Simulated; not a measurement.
# YbSe (rocksalt): exact exchange against the cheap answer (a further series), part 2 of 2

How far do hybrid functionals move YbSe (rocksalt) from its cheap description, and at what price?

DFT at several levels, plane waves, PAW. Earlier steps stand in the parts before.

### 3 revPBE0

The input, input.yaml:

```yaml
crystal:
  lattice:
    - [0.0, 2.933499761, 2.933499761]
    - [2.933499761, 0.0, 2.933499761]
    - [2.933499761, 2.933499761, 0.0]
  atoms:
    - { symbol: Yb, position: [0.5, 0.5, 0.5] }
    - { symbol: Se, position: [0.0, 0.0, 0.0] }
basis:
  ecutwfc: 420
  ecutrho_ratio: 4
kpoints:
  mp_grid: { grid: [6, 6, 6] }
hamiltonian:
  xc: revpbe0
scf:
  occupations: { method: gaussian, width: 0.05 }
  n_extra_bands: 9
output:
  forces: true
  stress: true
  eigenvalues: true
  populations: true
  hubbard: { sites: [{ species: Yb, l: f }] }
  dos: { projected: true, de: 0.02 }
```

The run is started by

```sh
dft run input.yaml --threads 4 --pin off --max-ram 6144MiB --backend cpu --events-out ev --progress --plain --runs-dir out
```

Log:

```text
Warning: output.stress: scf.convergence.dr2_threshold = 1e-7 eV (the SCF's general default) is looser than the 2e-10 eV advised for a printed stress (1e-10 eV for each atom of the cell: 2). What an SCF threshold leaves in a stress goes as its square root, and in the free energy as the threshold itself, and one threshold admits the most on a small cell: of the crystals measured, under no hybrid functional and no lock of the moments, on runs that ended without the residual-converged pass, on stresses that held no estimate of that error, the worst erred by over 100 MPa in a component at 1e-7 eV an atom and by under 5 at 1e-10. Set scf.convergence.dr2_threshold to 2e-10 eV or tighter. The threshold is an SCF's pass mark: one that does not reach it within its budget of iterations ends unconverged, or closes short of it on a stop that the run arms, and scf.convergence.dr2_threshold's page says what that costs each kind of run
Warning: output.stress: scf.exx.energy_threshold = 1e-6 eV is looser than the 2e-8 eV advised for a stress under a hybrid functional (1e-8 eV for each atom of the cell: 2). Every SCF of the exchange loop can meet its threshold on dr2 while the loop round them stops early: no threshold on dr2 bounds what that leaves in the stress. Set scf.exx.energy_threshold to 2e-8 eV or tighter. The threshold is the loop's pass mark: a loop that does not reach it within its budget of cycles ends unconverged, and scf.exx.energy_threshold's page has the law
Warning: RAYON_NUM_THREADS=4 ignored (pool sized by the plan → 4); use --threads N
Yb: projections on atomic orbitals take those of the free atom [Kr 4d10] 4f14 5s2 5p6 5d0 6s2, of charge +0.00 (hamiltonian.pseudopotentials.projection_atoms); the dataset's partial waves leave at most 1.5e-4 of an orbital's norm unspanned inside its sphere
scf.n_extra_bands = 9 over 20 filled bands (N_el = 40.0): the run solves 29 bands
Engine: dft, aarch64-unknown-linux-gnu
Pseudopotentials: kind: paw
Pseudopotential: Yb, paw, valence charge 24, recommended cutoff 420 eV (normal), Yb.paw
Pseudopotential: Se, paw, valence charge 16, recommended cutoff 420 eV (normal), Se.paw
Functional definition: revPBE0
  parameter a = 0.25
  parameter kappa = 1.245
  parameter beta = 0.06672455060314922
  exchange = (1 - a)*pbe_x(kappa = kappa, mu = beta*pi^2/3) + a*exact_x
  correlation = pbe_c(beta = beta)
Crystal: 2 atoms, lattice volume = 50.488 Å³
Basis set: ecut = 420 eV, 965 PW (Γ), exchange–correlation on 60×60×60 points (8 copies of the dense FFT grid, shifted against one another)
Bands: 29, of which v1, the nominal top of the filled ones, is band 20 counted from 1 (19 counted from 0)
Symmetry: 48 space group operations
Space group: Fm-3m (ITA 225), of the structure as read, at distance tolerance 3.7e-5 Å
k-points: 16 of 216
Non-local potential: Yb, projectors of the file, l = 0: 3, l = 1: 2, l = 2: 2, l = 3: 3
Non-local potential: Se, projectors of the file, l = 0: 2, l = 1: 2, l = 2: 3, l = 3: 1
PAW form: soft (Blöchl's): semilocal exchange-correlation on the pseudo side does not see the compensation charge
PAW frozen core: Yb, regenerated for the run's functional, and the local potential with it (the file was generated under x = pbe(κ = 0.804, μ = 0.2195149727645171), c = pbe(β = 0.06672455060314922))
PAW frozen core: Se, regenerated for the run's functional, and the local potential with it (the file was generated under x = pbe(κ = 0.804, μ = 0.2195149727645171), c = pbe(β = 0.06672455060314922))
PAW one-centre angular grid: Yb, 590 points (default); XC on 64 Gauss nodes
PAW one-centre angular grid: Se, 590 points (default); XC on 64 Gauss nodes
Initial density: superposition of atomic densities (neutral atoms: chi_scale 0, normalization atom), corrected by the library's trained network
Initial wavefunctions: pseudopotential atomic-orbital guess
Functional: x = revpbe(κ = 1.245, μ = 0.2195149727645171), c = pbe(β = 0.06672455060314922), warm-up for x = 0.75 revpbe(κ = 1.245, μ = 0.2195149727645171) + 0.25 exact, c = pbe(β = 0.06672455060314922)
SCF iter   1: F=—  HF=-19280.879964 eV  |F-HF|=—  |Δ(HF+E_count)|=         —  Δρ=1.65e-2  dr2=1.18e-1  ethr=1.77e-3  ⟨swp⟩=6.8  Hψ=1939  notcnv=0
preconditioner: auto → none  [insulator: Δε(μ)=0.123 eV  Ē_g=12.923 eV  σ=0.050 eV  W_gap=0.90  n_scr=14 (ndim 8)  ℏωp=27.7 eV  f_vac=0.012  D(μ)=0.28/eV (n_scr^D=0)]
SCF iter   2: F=—  HF=-19281.144947 eV  |F-HF|=—  |Δ(HF+E_count)|=   2.65e-1  Δρ=7.85e-2  dr2=2.68e0  ethr=2.94e-4  ⟨swp⟩=4.1  Hψ=1402  notcnv=0  recentre
SCF iter   3: F=—  HF=-19280.858621 eV  |F-HF|=—  |Δ(HF+E_count)|=   2.86e-1  Δρ=7.48e-3  dr2=2.43e-2  ethr=2.94e-4  ⟨swp⟩=4.1  Hψ=1359  notcnv=0
iter 4 solved again at ethr=6.04e-6 eV; its pass at ethr=6.09e-5 eV (dr2=2.42e-3 eV) is discarded
SCF iter   4: F=—  HF=-19280.855260 eV  |F-HF|=—  |Δ(HF+E_count)|=   3.36e-3  Δρ=2.05e-3  dr2=1.72e-3  ethr=6.04e-6  ⟨swp⟩=3.3  Hψ=1671  notcnv=0
eigensolver tolerance schedule: the retry pair's looser diagonalisation over-reported the residual by 0.41 of it (diagonalisation noise at 0.48 of the residual, at the tolerance the schedule requests for it); recorded, not acted on — ethr = c·dr2/N_el stays at c = 1.0e-1
SCF iter   5: F=—  HF=-19280.860056 eV  |F-HF|=—  |Δ(HF+E_count)|=   4.80e-3  Δρ=1.12e-2  dr2=5.52e-2  ethr=4.29e-6  ⟨swp⟩=4.1  Hψ=1266  notcnv=0  recentre
SCF iter   6: F=—  HF=-19280.854427 eV  |F-HF|=—  |Δ(HF+E_count)|=   5.63e-3  Δρ=4.25e-3  dr2=8.10e-3  ethr=4.29e-6  ⟨swp⟩=4.0  Hψ=1075  notcnv=0
SCF iter   7: F=—  HF=-19280.853497 eV  |F-HF|=—  |Δ(HF+E_count)|=   9.30e-4  Δρ=1.06e-4  dr2=2.63e-6  ethr=4.29e-6  ⟨swp⟩=3.4  Hψ=907  notcnv=0
SCF iter   8: F=—  HF=-19280.853494 eV  |F-HF|=—  |Δ(HF+E_count)|=   3.11e-6  Δρ=1.39e-4  dr2=8.32e-6  ethr=6.56e-9  ⟨swp⟩=5.0  Hψ=1427  notcnv=0
SCF iter   9: F=—  HF=-19280.853493 eV  |F-HF|=—  |Δ(HF+E_count)|=   1.08e-6  Δρ=4.29e-5  dr2=7.64e-7  ethr=6.56e-9  ⟨swp⟩=3.9  Hψ=1001  notcnv=0
[... 4 lines left out ...]
SCF 1 converged in 13 iterations: F = -19280.853493 eV  dr2 = 5.10e-11
Initial density: handed on by an earlier stage of this run
Initial wavefunctions: those handed on with the density
Functional: x = 0.75 revpbe(κ = 1.245, μ = 0.2195149727645171) + 0.25 exact, c = pbe(β = 0.06672455060314922)
Frozen-core exchange: fock
[... 2 lines left out ...]
eigensolver tolerance schedule calibrated: the retry pair's looser diagonalisation under-reported the residual by θ = 0.29 (0.14/decade); ethr = c·dr2/N_el runs at the constant in force after the calibration composes with the one it found (an armed cap, an earlier calibration), c = 4.9e-2
preconditioner: auto → none  [insulator: Δε(μ)=1.967 eV  Ē_g=16.485 eV  σ=0.050 eV  W_gap=1.00  n_scr=14 (ndim 8)  ℏωp=27.7 eV  f_vac=0.014  D(μ)=0.00/eV (n_scr^D=0)]
[... 7 lines left out ...]
SCF 2 converged in 8 iterations: F = -19276.051187 eV  dr2 = 2.40e-8
hybrid outer 1: dexx = +5.396e-2 eV, tail = 1.59e-1 eV
Frozen-core exchange: fock
[... 1 line left out ...]
preconditioner: auto → none  [insulator: Δε(μ)=1.824 eV  Ē_g=15.641 eV  σ=0.050 eV  W_gap=1.00  n_scr=14 (ndim 8)  ℏωp=27.7 eV  f_vac=0.032  D(μ)=0.00/eV (n_scr^D=0)]
[... 4 lines left out ...]
SCF 3 stopped early in 5 iterations: F = -19276.113976 eV  dr2 = 1.02e-4
hybrid outer 2: dexx = +2.031e-3 eV, tail = 4.12e-4 eV, Δε = 3.58e-1 eV (about 5.09e-2 eV left of the loop's levels)
Frozen-core exchange: fock
SCF iter   1: F=—  HF=-19276.113868 eV  |F-HF|=—  |Δ(HF+E_count)|=         —  Δρ=2.00e-4  dr2=2.78e-5  ethr=3.63e-6  ⟨swp⟩=2.9  Hψ=967  notcnv=0
preconditioner: auto → none  [insulator: Δε(μ)=1.752 eV  Ē_g=15.574 eV  σ=0.050 eV  W_gap=1.00  n_scr=14 (ndim 8)  ℏωp=27.7 eV  f_vac=0.039  D(μ)=0.00/eV (n_scr^D=0)]
SCF iter   2: F=—  HF=-19276.113865 eV  |F-HF|=—  |Δ(HF+E_count)|=   2.98e-6  Δρ=1.39e-4  dr2=1.84e-5  ethr=4.52e-8  ⟨swp⟩=4.0  Hψ=1141  notcnv=0
SCF iter   3: F=—  HF=-19276.113863 eV  |F-HF|=—  |Δ(HF+E_count)|=   1.51e-6  Δρ=7.15e-5  dr2=1.28e-5  ethr=1.82e-8  ⟨swp⟩=2.0  Hψ=784  notcnv=0
SCF iter   4: F=—  HF=-19276.113863 eV  |F-HF|=—  |Δ(HF+E_count)|=   3.06e-7  Δρ=1.30e-5  dr2=1.08e-5  ethr=4.71e-9  ⟨swp⟩=4.0  Hψ=983  notcnv=0
SCF iter   5: F=—  HF=-19276.114109 eV  |F-HF|=—  |Δ(HF+E_count)|=   2.46e-4  Δρ=7.80e-5  dr2=2.64e-6  ethr=1.92e-10  ⟨swp⟩=4.9  Hψ=1687  notcnv=0
SCF iter   6: F=—  HF=-19276.114108 eV  |F-HF|=—  |Δ(HF+E_count)|=   1.05e-6  Δρ=3.93e-5  dr2=6.57e-7  ethr=1.92e-10  ⟨swp⟩=4.2  Hψ=1329  notcnv=0
SCF iter   7: F=—  HF=-19276.114108 eV  |F-HF|=—  |Δ(HF+E_count)|=   1.34e-7  Δρ=1.15e-5  dr2=1.25e-7  ethr=1.92e-10  ⟨swp⟩=4.0  Hψ=1101  notcnv=0
SCF iter   8: F=—  HF=-19276.114108 eV  |F-HF|=—  |Δ(HF+E_count)|=   1.23e-8  Δρ=9.86e-7  dr2=7.51e-8  ethr=1.20e-10  ⟨swp⟩=3.1  Hψ=850  notcnv=0
SCF iter   9: F=—  HF=-19276.114109 eV  |F-HF|=—  |Δ(HF+E_count)|=   5.48e-7  Δρ=5.01e-6  dr2=1.73e-8  ethr=1.05e-12  ⟨swp⟩=5.1  Hψ=1647  notcnv=0
SCF iter  10: F=-19276.114109 eV  HF=-19276.114109 eV  |F-HF|=1.09e-10  |Δ(HF+E_count)|=   5.99e-9  Δρ=4.33e-7  dr2=2.34e-9  ethr=1.05e-12  ⟨swp⟩=4.0  Hψ=1301  notcnv=0
SCF 4 converged in 10 iterations: F = -19276.114109 eV  dr2 = 2.34e-9
  Residual-converged pass: ⟨swp⟩=1.5  Hψ=514  notcnv=0  max |occ|·‖R‖ = 2.4e-6 eV (tolerance 2.4e-6 eV)  dr2=2.34e-9  dr2_onsite=3.13e-10  max |Δocc| = 2.7e-142
hybrid outer 3: dexx = +4.888e-6 eV, tail = 5.47e-8 eV, Δε = 1.98e-2 eV (about 5.16e-4 eV left of the loop's levels)
hybrid SCF converged: 3 outer / 23 inner (+13 warm-up), last move |dexx| = 4.89e-6 eV, tail = 5.47e-8 eV
Stability not checked: this state was not tested for a lower state beside it, because the functional holds exact exchange (a hybrid, or Hartree-Fock), whose exchange loop this test does not read (fock_operator; see scf.lower_state_search)
Free energy (F): -19276.114109 eV
Frozen-core exchange: fock
Harris-Foulkes:  -19276.114109 eV  (|F-HF|=1.09e-10)
Internal energy: -19276.114109 eV  (E = F + TS)
E sigma→0 (E₀):  -19276.114109 eV
Fermi energy:    12.038031 eV
--- Per-component energies (eV) ---
  E_band       = -370.111822
  E_kinetic    = 468.881109
  E_local      = -8203.377695  (includes V_loc(G=0)·N_el)
  E_nonlocal   = -42.878296
  E_hartree    = 3748.643030
  E_xc         = -206.248551
  E_vxc        = -232.272903  (∫ρ·V_xc dr)
  E_exx        = -183.313258  (= α·E_x^exact, valence–valence)
  E_paw        = -9150.002331  (= ΣΔE_a)
  E_vpaw       = 508.878122  (= ΣTr[D̂ρ^β])
  E_aug_tail   = -0.000586  (compensation charges beyond the density's cutoff)
  E_ewald      = -5708.219350
  E_core_change = 0.401818  (= ΣΔE_core)
  E_smearing   = -0.000000  (= −TS)
  E_closure    = -0.000000  (closes the sum)
  Σ components = -19276.114109   (vs F -19276.114109, Δ=0.00e0)
--- Forces (eV/Å), atoms counted from 1 ---
  atom   1  Yb     0.00000000     0.00000000     0.00000000
  atom   2  Se    -0.00000000    -0.00000000    -0.00000000
  max |Σ_I F_I| component: 2.56e-29 eV/Å
--- Stress (GPa, compression-positive) ---
        4.050210       0.000000       0.000000
       -0.000000       4.050210      -0.000000
       -0.000000       0.000000       4.050210
  P = ⅓ Tr σ = 4.0502 GPa (40.502 kbar)
--- Band table (eV; the first three rows and the last of 16) ---
  k-point 0: bands = ["-41.4252", "-39.9718", "-39.9718", "-39.9660", "-39.9660", "-39.9660", "-12.7008", "-12.7008", "-12.7008", "-3.6536", "9.0963", "9.0963", "9.0963", "10.5789", "10.6772", "10.6772", "10.6772", "11.1646", "11.1646", "11.1646", "14.3446", "15.3021", "15.3021", "15.3021", "16.3383", "16.3383", "20.9338", "27.9368", "27.9368"]
  k-point 1: bands = ["-41.4241", "-39.9718", "-39.9718", "-39.9660", "-39.9660", "-39.9660", "-12.7596", "-12.7037", "-12.7037", "-3.4110", "7.9536", "8.7944", "8.7944", "10.5859", "10.6541", "10.6541", "10.6772", "10.8416", "10.9245", "10.9245", "15.0123", "15.8554", "15.8554", "16.3118", "17.3523", "17.3523", "22.2052", "24.5316", "25.6934"]
  k-point 2: bands = ["-41.4216", "-39.9718", "-39.9718", "-39.9659", "-39.9659", "-39.9659", "-12.8728", "-12.7094", "-12.7094", "-2.8826", "6.2260", "8.2248", "8.2248", "10.5906", "10.6137", "10.6137", "10.6774", "10.6930", "10.7102", "10.7102", "15.4471", "17.2205", "17.2205", "18.4290", "19.5164", "19.5164", "21.8244", "22.9474", "22.9474"]
  k-point 15: bands = ["-41.4198", "-39.9717", "-39.9705", "-39.9659", "-39.9658", "-39.9658", "-12.8391", "-12.7900", "-12.7748", "-2.7985", "7.0943", "7.5908", "7.8000", "10.6103", "10.6334", "10.6336", "10.6552", "10.6648", "10.6653", "10.7479", "14.6713", "16.8000", "17.8409", "19.0406", "19.8859", "19.9113", "22.4202", "23.9349", "24.0299"]
--- Löwdin populations: 2 sites ---
  site symbol       q [e]
     0     Yb     23.7559
     1     Se     16.2127
  spilling = 0.000786 (of n_electrons = 40.000000)
--- Occupation matrices: 1 shell (Löwdin-built; ε = 2.00e-2, provisional) ---
  Yb0 f_4F: site group Oh (m-3m)
  Yb0 f_4F -      Tr n = 6.9853  λ = 0.997 0.997 0.997 0.998 0.999 0.999 0.999  [7× z3 0.14 (T1u 0.43) T1u(0.43)]
  Tr n, λ and their labels are of the run-group-symmetrised matrices; stabiliser: 96 of 96 elements of G0×{1,Θ} (closed), max defect 5.3e-15 at τ = 4.2e-3
```

Wall time 21 s (4 threads of Arm Neoverse V2, shared host); peak memory 1.9 GiB.

Read off: volume 25.244 Å³/atom, pressure 4.05 GPa, gap on the mesh 1.75 eV.

States per cell in windows of 1 eV (zero at the valence-band top), total and by projection:

| from | to | total | Yb 4f | Se 4p | Yb 5d |
| --- | --- | --- | --- | --- | --- |
| -7 | -6 | 0.00 | 0.00 | 0.00 | 0.00 |
| -6 | -5 | 0.33 | 0.00 | 0.19 | 0.08 |
| -5 | -4 | 1.53 | 0.01 | 1.07 | 0.26 |
| -4 | -3 | 2.84 | 0.08 | 2.19 | 0.50 |
| -3 | -2 | 1.31 | 0.11 | 1.01 | 0.16 |
| -2 | -1 | 0.00 | 0.00 | 0.00 | 0.00 |
| -1 | 0 | 14.00 | 13.76 | 0.15 | 0.07 |
| 0 | 1 | 0.00 | 0.00 | 0.00 | 0.00 |
| 1 | 2 | 0.00 | 0.00 | 0.00 | 0.00 |
| 2 | 3 | 0.20 | 0.00 | 0.01 | 0.18 |
| 3 | 4 | 0.70 | 0.01 | 0.05 | 0.54 |
| 4 | 5 | 1.35 | 0.01 | 0.09 | 0.91 |

The projection uses the shells of the potentials' files: it has no valence p orbitals on Yb, so such weight is missing from the shares.

### 4 The sweep

This closing draws on all 2 parts.

| level | exact exchange | gap on the mesh (eV) | change of gap (eV) | pressure (GPa) | wall time | CPU time |
| --- | --- | --- | --- | --- | --- | --- |
| PBE (earlier series) | 0.00 | metal | 0 | -0.3 | 0.75 s | 2.1 s |
| PBE0 form (fraction 0.05) | 0.05 | metal | 0 | 0.5 | 17 s | 60 s |
| revPBE0 | 0.25 | 1.75 | +1.75 | 4.1 | 21 s | 72 s |

Changes count from PBE. Times are on 4 threads of Arm Neoverse V2, shared host; the hybrid runs also made densities of states.

Exact exchange opens a gap in 1 of 2 runs, where PBE gives a metal. The pressure spans -0.3 to 4.1 GPa, negative where a level wants a smaller cell on this coarse mesh, whose own error is in all of them. «metal» means no gap on the mesh; bands that overlap can still move apart without opening one. The median run with exact exchange took 32 times the CPU time of the cheap one. Gaps are over this coarse mesh alone, and total energies of different levels can't be compared. The program warned that the SCF threshold is loose for the stress of this hybrid run. Spin–orbit coupling is left out, though the cell holds Yb; it splits the 4f levels.
